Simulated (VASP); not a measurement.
# Ta2N3 (Ia-3) in VASP: settings compared, part 3 of 4

VASP 6.6.1.

**4. Relaxation of cell and atoms, PBE+D3(BJ)**

This run uses another cell than the first one, of 11.60 Å³/atom, 0.982 times its volume.

INCAR

```
PREC = Accurate
ENCUT = 600
EDIFF = 1E-7
ISMEAR = 0
SIGMA = 0.03
LREAL = Auto
LASPH = T
NELM = 80
ALGO = Normal
ISIF = 3
LWAVE = F
LCHARG = F
GGA = PE
IVDW = 12
IBRION = 2
NSW = 90
EDIFFG = -0.005
KPAR = 8
```

KPOINTS

```
Automatic mesh
0
Gamma
  4 4 4
```

POSCAR

```
Ta2N3                                   
1.0
   -4.8766309465      4.8766309465      4.8766309465
    4.8766309465     -4.8766309465      4.8766309465
    4.8766309465      4.8766309465     -4.8766309465
  Ta              N             
    16    24
Direct
     0.2500000000000000    0.2109461226268630    0.9609461226268630
     0.7500000000000000    0.2890538773731369    0.5390538773731370
     0.9609461226268630    0.2500000000000000    0.2109461226268630
     0.5390538773731370    0.7500000000000000    0.2890538773731369
     0.2109461226268630    0.9609461226268630    0.2500000000000000
     0.2890538773731369    0.5390538773731370    0.7500000000000000
     0.7500000000000000    0.7890538773731370    0.0390538773731370
     0.2500000000000000    0.7109461226268630    0.4609461226268631
     0.0390538773731370    0.7500000000000000    0.7890538773731370
     0.4609461226268631    0.2500000000000000    0.7109461226268630
     0.7890538773731370    0.0390538773731370    0.7500000000000000
     0.7109461226268630    0.4609461226268631    0.2500000000000000
     0.5000000000000000    0.5000000000000000    0.5000000000000000
     0.5000000000000000    0.0000000000000000    0.0000000000000000
     0.0000000000000000    0.5000000000000000    0.0000000000000000
     0.0000000000000000    0.0000000000000000    0.5000000000000000
     0.5345118130071966    0.7767095669863120    0.5518898025155864
     0.7248197644707257    0.9826220104916107    0.9481101974844136
     0.9654881869928034    0.5173779895083893    0.2421977539791154
     0.7751802355292743    0.7232904330136880    0.2578022460208845
     0.5518898025155864    0.5345118130071966    0.7767095669863120
     0.9481101974844136    0.7248197644707257    0.9826220104916107
     0.2421977539791154    0.9654881869928034    0.5173779895083893
     0.2578022460208845    0.7751802355292742    0.7232904330136880
     0.7767095669863120    0.5518898025155864    0.5345118130071966
     0.9826220104916107    0.9481101974844136    0.7248197644707257
     0.5173779895083893    0.2421977539791154    0.9654881869928034
     0.7232904330136880    0.2578022460208845    0.7751802355292743
     0.4654881869928033    0.2232904330136878    0.4481101974844138
     0.2751802355292740    0.0173779895083894    0.0518898025155862
     0.0345118130071968    0.4826220104916105    0.7578022460208846
     0.2248197644707260    0.2767095669863122    0.7421977539791154
     0.4481101974844138    0.4654881869928033    0.2232904330136878
     0.0518898025155862    0.2751802355292740    0.0173779895083894
     0.7578022460208846    0.0345118130071968    0.4826220104916105
     0.7421977539791154    0.2248197644707260    0.2767095669863122
     0.2232904330136878    0.4481101974844138    0.4654881869928033
     0.0173779895083894    0.0518898025155862    0.2751802355292740
     0.4826220104916105    0.7578022460208846    0.0345118130071968
     0.2767095669863122    0.7421977539791154    0.2248197644707260
```

Started as:

```console
$ cat potpaw_PBE.64/Ta_pv/POTCAR potpaw_PBE.64/N/POTCAR > POTCAR
$ mpirun -np 8 vasp_std > vasp.out
```

Run time: 20 min. Hardware: 8 MPI ranks of Intel Xeon Platinum 8488C (Sapphire Rapids), shared host; peak memory 1.1 GiB.

It converged, with:

```
Free energy                            : -441.3110 eV
Relaxed volume                         : 11.60 Å³/atom
Relaxed cell                           : a = 8.447 Å, b = 8.447 Å, c = 8.447 Å, α = 109.47°, β = 109.47°, γ = 109.47°
Space group after relaxing (to 0.05 Å) : Ia-3 (No. 206)
Energy gained by relaxing              : 0.0 meV/atom
Ionic steps                            : 3
Pressure after relaxing                : 0.0 GPa
Band gap on the k mesh                 : none (metal or under the smearing width)
Dispersion energy per atom             : -0.343 eV
```

Forces in eV/Å, atoms in the order of the input:
```
Ta  -0.001  0.000  0.000
Ta   0.001  0.000  0.000
Ta   0.000 -0.001  0.000
Ta   0.000  0.001  0.000
Ta   0.000  0.000 -0.001
Ta   0.000  0.000  0.001
Ta   0.001  0.000  0.000
Ta  -0.001  0.000  0.000
Ta   0.000  0.001  0.000
Ta   0.000 -0.001  0.000
Ta   0.000  0.000  0.001
Ta   0.000  0.000 -0.001
Ta   0.000  0.000  0.000
Ta   0.000  0.000  0.000
Ta   0.000  0.000  0.000
Ta   0.000  0.000  0.000
N    0.002  0.002  0.001
N   -0.002 -0.002  0.001
N    0.002 -0.002 -0.001
N   -0.002  0.002 -0.001
N    0.001  0.002  0.002
N    0.001 -0.002 -0.002
N   -0.001  0.002 -0.002
N   -0.001 -0.002  0.002
N    0.002  0.001  0.002
N   -0.002  0.001 -0.002
N   -0.002 -0.001  0.002
N    0.002 -0.001 -0.002
N   -0.002 -0.002 -0.001
N    0.002  0.002 -0.001
N   -0.002  0.002  0.001
N    0.002 -0.002  0.001
N   -0.001 -0.002 -0.002
N   -0.001  0.002  0.002
N    0.001 -0.002  0.002
N    0.001  0.002 -0.002
N   -0.002 -0.001 -0.002
N    0.002 -0.001  0.002
N    0.002  0.001 -0.002
N   -0.002  0.001  0.002
```

Final structure:
```yaml
crystal:
  lattice:
    - [-4.87702, 4.87702, 4.87702]
    - [4.87702, -4.87702, 4.87702]
    - [4.87702, 4.87702, -4.87702]
  atoms:
    - { symbol: Ta, position: [0.25000, 0.21094, 0.96094] }
    - { symbol: Ta, position: [0.75000, 0.28906, 0.53906] }
    - { symbol: Ta, position: [0.96094, 0.25000, 0.21094] }
    - { symbol: Ta, position: [0.53906, 0.75000, 0.28906] }
    - { symbol: Ta, position: [0.21094, 0.96094, 0.25000] }
    - { symbol: Ta, position: [0.28906, 0.53906, 0.75000] }
    - { symbol: Ta, position: [0.75000, 0.78906, 0.03906] }
    - { symbol: Ta, position: [0.25000, 0.71094, 0.46094] }
    - { symbol: Ta, position: [0.03906, 0.75000, 0.78906] }
    - { symbol: Ta, position: [0.46094, 0.25000, 0.71094] }
    - { symbol: Ta, position: [0.78906, 0.03906, 0.75000] }
    - { symbol: Ta, position: [0.71094, 0.46094, 0.25000] }
    - { symbol: Ta, position: [0.50000, 0.50000, 0.50000] }
    - { symbol: Ta, position: [0.50000, 0.00000, 0.00000] }
    - { symbol: Ta, position: [0.00000, 0.50000, 0.00000] }
    - { symbol: Ta, position: [0.00000, 0.00000, 0.50000] }
    - { symbol: N, position: [0.53452, 0.77672, 0.55190] }
    - { symbol: N, position: [0.72482, 0.98262, 0.94810] }
    - { symbol: N, position: [0.96548, 0.51738, 0.24220] }
    - { symbol: N, position: [0.77518, 0.72328, 0.25780] }
    - { symbol: N, position: [0.55190, 0.53452, 0.77672] }
    - { symbol: N, position: [0.94810, 0.72482, 0.98262] }
    - { symbol: N, position: [0.24220, 0.96548, 0.51738] }
    - { symbol: N, position: [0.25780, 0.77518, 0.72328] }
    - { symbol: N, position: [0.77672, 0.55190, 0.53452] }
    - { symbol: N, position: [0.98262, 0.94810, 0.72482] }
    - { symbol: N, position: [0.51738, 0.24220, 0.96548] }
    - { symbol: N, position: [0.72328, 0.25780, 0.77518] }
    - { symbol: N, position: [0.46548, 0.22328, 0.44810] }
    - { symbol: N, position: [0.27518, 0.01738, 0.05190] }
    - { symbol: N, position: [0.03452, 0.48262, 0.75780] }
    - { symbol: N, position: [0.22482, 0.27672, 0.74220] }
    - { symbol: N, position: [0.44810, 0.46548, 0.22328] }
    - { symbol: N, position: [0.05190, 0.27518, 0.01738] }
    - { symbol: N, position: [0.75780, 0.03452, 0.48262] }
    - { symbol: N, position: [0.74220, 0.22482, 0.27672] }
    - { symbol: N, position: [0.22328, 0.44810, 0.46548] }
    - { symbol: N, position: [0.01738, 0.05190, 0.27518] }
    - { symbol: N, position: [0.48262, 0.75780, 0.03452] }
    - { symbol: N, position: [0.27672, 0.74220, 0.22482] }
```

Levels at points of the mesh, in eV from the Fermi level:
| k point | band 145 | band 146 | band 147 | band 148 | band 149 | band 150 | band 151 | band 152 |
| --- | --- | --- | --- | --- | --- | --- | --- | --- |
| (0.00, 0.00, 0.00) | -1.55 | -0.47 | -0.47 | -0.47 | -0.07 | -0.07 | 0.13 | 0.36 |
| (0.50, 0.00, 0.00) | -0.40 | -0.40 | -0.12 | -0.12 | 0.18 | 0.18 | 0.37 | 0.37 |
| (0.50, 0.50, 0.50) | -0.31 | -0.15 | -0.15 | -0.15 | -0.06 | 0.02 | 0.02 | 0.02 |

Caveat: pairwise dispersion overbinds metals, which lowers pressure and volume. The run has no spin-orbit coupling, so splittings on Ta are missing.

**5. Relaxation of cell and atoms, LDA**

This run uses another cell than the first one, of 11.87 Å³/atom, 1.006 times its volume.

INCAR

```
SYSTEM = Ta2N3
  PREC = Accurate
  ENCUT = 600
  EDIFF = 1E-6
  ISMEAR = 0
  SIGMA = 0.03
  LREAL = Auto
  LASPH = .True.
  NELM = 80
  ALGO = Normal
  ISIF = 3
  LWAVE = .False.
  LCHARG = .False.
  IBRION = 2
  NSW = 90
  EDIFFG = -0.01
  KPAR = 8
```

KPOINTS

```
regular mesh
0
Gamma
  4 4 4
  0 0 0
```

POSCAR

```
Ta2N3
1.0
   -4.9150000000      4.9150000000      4.9150000000
    4.9150000000     -4.9150000000      4.9150000000
    4.9150000000      4.9150000000     -4.9150000000
Ta N
16 24
Direct
    0.2500000000      0.2320000000      0.9820000000
    0.7500000000      0.2680000000      0.5180000000
    0.9820000000      0.2500000000      0.2320000000
    0.5180000000      0.7500000000      0.2680000000
    0.2320000000      0.9820000000      0.2500000000
    0.2680000000      0.5180000000      0.7500000000
    0.7500000000      0.7680000000      0.0180000000
    0.2500000000      0.7320000000      0.4820000000
    0.0180000000      0.7500000000      0.7680000000
    0.4820000000      0.2500000000      0.7320000000
    0.7680000000      0.0180000000      0.7500000000
    0.7320000000      0.4820000000      0.2500000000
    0.5000000000      0.5000000000      0.5000000000
    0.5000000000      0.0000000000      0.0000000000
    0.0000000000      0.5000000000      0.0000000000
    0.0000000000      0.0000000000      0.5000000000
    0.5250000000      0.7650000000      0.5300000000
    0.7350000000      0.9950000000      0.9700000000
    0.9750000000      0.5050000000      0.2400000000
    0.7650000000      0.7350000000      0.2600000000
    0.5300000000      0.5250000000      0.7650000000
    0.9700000000      0.7350000000      0.9950000000
    0.2400000000      0.9750000000      0.5050000000
    0.2600000000      0.7650000000      0.7350000000
    0.7650000000      0.5300000000      0.5250000000
    0.9950000000      0.9700000000      0.7350000000
    0.5050000000      0.2400000000      0.9750000000
    0.7350000000      0.2600000000      0.7650000000
    0.4750000000      0.2350000000      0.4700000000
    0.2650000000      0.0050000000      0.0300000000
    0.0250000000      0.4950000000      0.7600000000
    0.2350000000      0.2650000000      0.7400000000
    0.4700000000      0.4750000000      0.2350000000
    0.0300000000      0.2650000000      0.0050000000
    0.7600000000      0.0250000000      0.4950000000
    0.7400000000      0.2350000000      0.2650000000
    0.2350000000      0.4700000000      0.4750000000
    0.0050000000      0.0300000000      0.2650000000
    0.4950000000      0.7600000000      0.0250000000
    0.2650000000      0.7400000000      0.2350000000
```

Potentials or basis: VASP PAW LDA potentials, release 64 (Ta_pv, N).

Started as:

```console
$ cat potpaw_LDA.64/Ta_pv/POTCAR potpaw_LDA.64/N/POTCAR > POTCAR
$ mpirun -np 8 vasp_std > vasp.out
```

Run time: 35 min. Hardware: 8 MPI ranks of Intel Xeon 6975P-C (Granite Rapids), shared host; peak memory 0.95 GiB.

It converged, with:

| Item | Value |
| --- | --- |
| Free energy | -468.4694 eV |
| Relaxed volume | 11.32 Å³/atom |
| Relaxed cell | a = 8.380 Å, b = 8.380 Å, c = 8.380 Å, α = 109.47°, β = 109.47°, γ = 109.47° |
| Space group after relaxing (to 0.05 Å) | Ia-3 (No. 206) |
| Energy gained by relaxing | 147.6 meV/atom |
| Ionic steps | 18 |
| Pressure after relaxing | 0.0 GPa |
| Largest force after relaxing | 0.006 eV/Å |
| Band gap on the k mesh | none (metal or under the smearing width) |

Forces on the atoms (eV/Å):
```
Ta  -0.004  0.000  0.000
Ta   0.004  0.000  0.000
Ta   0.000 -0.004  0.000
Ta   0.000  0.004  0.000
Ta   0.000  0.000 -0.004
Ta   0.000  0.000  0.004
Ta   0.004  0.000  0.000
Ta  -0.004  0.000  0.000
Ta   0.000  0.004  0.000
Ta   0.000 -0.004  0.000
Ta   0.000  0.000  0.004
Ta   0.000  0.000 -0.004
Ta   0.000  0.000  0.000
Ta   0.000  0.000  0.000
Ta   0.000  0.000  0.000
Ta   0.000  0.000  0.000
N    0.000  0.005 -0.004
N    0.000 -0.005 -0.004
N    0.000 -0.005  0.004
N    0.000  0.005  0.004
N   -0.004  0.000  0.005
N   -0.004  0.000 -0.005
N    0.004  0.000 -0.005
N    0.004  0.000  0.005
N    0.005 -0.004  0.000
N   -0.005 -0.004  0.000
N   -0.005  0.004  0.000
N    0.005  0.004  0.000
N    0.000 -0.005  0.004
N    0.000  0.005  0.004
N    0.000  0.005 -0.004
N    0.000 -0.005 -0.004
N    0.004  0.000 -0.005
N    0.004  0.000  0.005
N   -0.004  0.000  0.005
N   -0.004  0.000 -0.005
N   -0.005  0.004  0.000
N    0.005  0.004  0.000
N    0.005 -0.004  0.000
N   -0.005 -0.004  0.000
```

Step by step:
```tsv
step	energy change (eV)	largest force (eV/Å)	pressure (GPa)	volume (Å³)
1	0.0000	1.8576	-10.13	474.93
2	-2.2306	1.1362	25.14	425.16
3	-2.9514	1.3321	11.95	440.48
4	-5.1715	0.8996	4.70	448.79
5	-5.1719	0.8881	4.78	448.68
6	-5.4721	0.3370	-5.25	462.23
7	-5.5251	0.3787	-2.59	458.35
8	-5.6681	0.4145	-0.28	454.36
9	-5.6835	0.5381	0.83	452.55
10	-5.7878	0.3805	0.52	452.59
11	-5.8615	0.1759	0.05	452.64
12	-5.8624	0.1972	-0.01	452.65
13	-5.8920	0.0939	0.07	452.62
14	-5.8985	0.0706	0.15	452.61
15	-5.9020	0.0211	-0.26	453.29
16	-5.9020	0.0183	-0.29	453.33
17	-5.9011	0.0264	0.47	452.29
18	-5.9025	0.0061	0.00	452.94
```

Final structure:
```yaml
crystal:
  lattice:
    - [-4.83794, 4.83794, 4.83794]
    - [4.83794, -4.83794, 4.83794]
    - [4.83794, 4.83794, -4.83794]
  atoms:
    - { symbol: Ta, position: [0.25000, 0.21090, 0.96090] }
    - { symbol: Ta, position: [0.75000, 0.28910, 0.53910] }
    - { symbol: Ta, position: [0.96090, 0.25000, 0.21090] }
    - { symbol: Ta, position: [0.53910, 0.75000, 0.28910] }
    - { symbol: Ta, position: [0.21090, 0.96090, 0.25000] }
    - { symbol: Ta, position: [0.28910, 0.53910, 0.75000] }
    - { symbol: Ta, position: [0.75000, 0.78910, 0.03910] }
    - { symbol: Ta, position: [0.25000, 0.71090, 0.46090] }
    - { symbol: Ta, position: [0.03910, 0.75000, 0.78910] }
    - { symbol: Ta, position: [0.46090, 0.25000, 0.71090] }
    - { symbol: Ta, position: [0.78910, 0.03910, 0.75000] }
    - { symbol: Ta, position: [0.71090, 0.46090, 0.25000] }
    - { symbol: Ta, position: [0.50000, 0.50000, 0.50000] }
    - { symbol: Ta, position: [0.50000, 0.00000, 0.00000] }
    - { symbol: Ta, position: [0.00000, 0.50000, 0.00000] }
    - { symbol: Ta, position: [0.00000, 0.00000, 0.50000] }
    - { symbol: N, position: [0.53434, 0.77643, 0.55125] }
    - { symbol: N, position: [0.72517, 0.98308, 0.94875] }
    - { symbol: N, position: [0.96566, 0.51692, 0.24209] }
    - { symbol: N, position: [0.77483, 0.72357, 0.25791] }
    - { symbol: N, position: [0.55125, 0.53434, 0.77643] }
    - { symbol: N, position: [0.94875, 0.72517, 0.98308] }
    - { symbol: N, position: [0.24209, 0.96566, 0.51692] }
    - { symbol: N, position: [0.25791, 0.77483, 0.72357] }
    - { symbol: N, position: [0.77643, 0.55125, 0.53434] }
    - { symbol: N, position: [0.98308, 0.94875, 0.72517] }
    - { symbol: N, position: [0.51692, 0.24209, 0.96566] }
    - { symbol: N, position: [0.72357, 0.25791, 0.77483] }
    - { symbol: N, position: [0.46566, 0.22357, 0.44875] }
    - { symbol: N, position: [0.27483, 0.01692, 0.05125] }
    - { symbol: N, position: [0.03434, 0.48308, 0.75791] }
    - { symbol: N, position: [0.22517, 0.27643, 0.74209] }
    - { symbol: N, position: [0.44875, 0.46566, 0.22357] }
    - { symbol: N, position: [0.05125, 0.27483, 0.01692] }
    - { symbol: N, position: [0.75791, 0.03434, 0.48308] }
    - { symbol: N, position: [0.74209, 0.22517, 0.27643] }
    - { symbol: N, position: [0.22357, 0.44875, 0.46566] }
    - { symbol: N, position: [0.01692, 0.05125, 0.27483] }
    - { symbol: N, position: [0.48308, 0.75791, 0.03434] }
    - { symbol: N, position: [0.27643, 0.74209, 0.22517] }
```

Levels at points of the mesh, in eV from the Fermi level:
```tsv
k point	band 144	band 145	band 146	band 147	band 148	band 149	band 150	band 151	band 152	band 153
(0.00, 0.00, 0.00)	-2.16	-1.59	-0.48	-0.48	-0.48	-0.08	-0.08	0.17	0.35	0.35
(0.50, 0.00, 0.00)	-2.45	-0.41	-0.41	-0.11	-0.11	0.19	0.19	0.40	0.40	0.49
(0.50, 0.50, 0.50)	-2.44	-0.34	-0.14	-0.14	-0.14	-0.08	0.02	0.02	0.02	0.34
```

Spin-orbit coupling is left out, which matters for the levels of Ta.

(Part 3 of 4 ends here.)
